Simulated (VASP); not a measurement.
**BeI2 in VASP: a PBE single point**

What does VASP give for BeI2 built on the CdI2 prototype, under +3.5 % equal strain in all directions, the cell held fixed? Runs: PBE. The results are then set beside those of the unnamed code for the same cell. This is a trial cell built on a prototype, not taken from a measured structure, and it needn't be the compound's ground state.

Code: VASP 6.6.1. PAW datasets, plane waves. The calculation is spin-unpolarised, and the structure need not be a phase that has been made.

The cell comes from an earlier relaxation with r2SCAN+rVV10 in another program, then strained, with the atoms relaxed again.

Space group P-3m1 (No. 164), trigonal; a = 3.966 Å, c = 6.889 Å in the conventional setting, 31.28 Å³ an atom. Be has 6 I at 2.74 Å; I has 3 Be at 2.74 Å.

Coordinates:

```cif
data_structure
_symmetry_space_group_name_H-M 'P-3m1'
_symmetry_Int_Tables_number 164
_cell_length_a 3.9661
_cell_length_b 3.9661
_cell_length_c 6.8886
_cell_angle_alpha 90.000
_cell_angle_beta 90.000
_cell_angle_gamma 120.000
_cell_volume 93.84
loop_
_atom_site_label
_atom_site_type_symbol
_atom_site_symmetry_multiplicity
_atom_site_Wyckoff_symbol
_atom_site_fract_x
_atom_site_fract_y
_atom_site_fract_z
_atom_site_occupancy
Be1 Be 1 a 0.00000 0.00000 0.00000 1
I1 I 2 d 0.33333 0.66667 0.21774 1
```

| level | gap (eV) | pressure (GPa) | largest force (eV/Å) | unnamed code: gap (eV) | unnamed code: pressure (GPa) | unnamed code: force (eV/Å) |
| --- | --- | --- | --- | --- | --- | --- |
| PBE | 2.56 | -1.57 | 0.094 | 2.57 | -1.58 | 0.095 |

**Reading.** Spin-orbit coupling is left out, though the cell holds I (Z = 53); in an element this heavy it can shift bands and gaps by tenths of an eV. Forces up to 0.09 eV/Å (PBE) show atoms off their equilibrium places at that level. The two programs agree on the gap within 0.01 eV. The two codes have different PAW datasets and cutoffs. VASP's cell holds 16 valence electrons and the unnamed code's 36.

Which input would start the first run of this session?

A: The one that was run. It is one of several that fit.

File INCAR:

```
ENCUT = 520.000000
SIGMA = 0.020000
EDIFF = 1.00e-07
GGA = PE
PREC = Accurate
IBRION = -1
ISIF = 2
ISMEAR = -1
NBANDS = 15
NELM = 120
NSW = 0
LASPH = .TRUE.
LCHARG = .FALSE.
LWAVE = .FALSE.
LREAL = .FALSE.
```

File KPOINTS:

```
KPOINTS created by Atomic Simulation Environment
0
Gamma
12 12 4
0 0 0
```

File KPOINTS_OPT:

```
special points
9
Reciprocal
0.0000000000 0.0000000000 0.0000000000 1
0.5000000000 0.0000000000 0.0000000000 1
0.3333333333 0.3333333333 0.0000000000 1
0.0000000000 0.0000000000 0.5000000000 1
0.5000000000 0.0000000000 0.5000000000 1
0.3333333333 0.3333333333 0.5000000000 1
0.1500000000 0.0000000000 0.0000000000 1
0.5000000000 0.0000000000 0.3000000000 1
0.5000000000 0.0000000000 0.2000000000 1
```

File POSCAR:

```
Be I
 1.0000000000000000
     3.9660783795304728    0.0000000000288675    0.0000000000000000
    -1.9830391897902364    3.4347246300591761    0.0000000000000000
     0.0000000000000000    0.0000000000000000    6.8886310383999998
 Be  I
   1   2
Cartesian
  0.0000000000000000  0.0000000000000000  0.0000000000000000
 -0.0000000000166666  2.2898164200490729  1.4999498943620837
  1.9830391897569031  1.1449082100389703  5.3886811440379159
```

Potentials: the recommended PBE PAW datasets, 16 valence electrons in the neutral cell.

Launch:

```
$ mpirun -np 1 vasp_std
```

Time and hardware: the PBE single point behind this (3 atoms in its input) took 1.7 min of wall time on one MPI rank of Intel Xeon Platinum 8488C. The host was shared, so the time is rough.
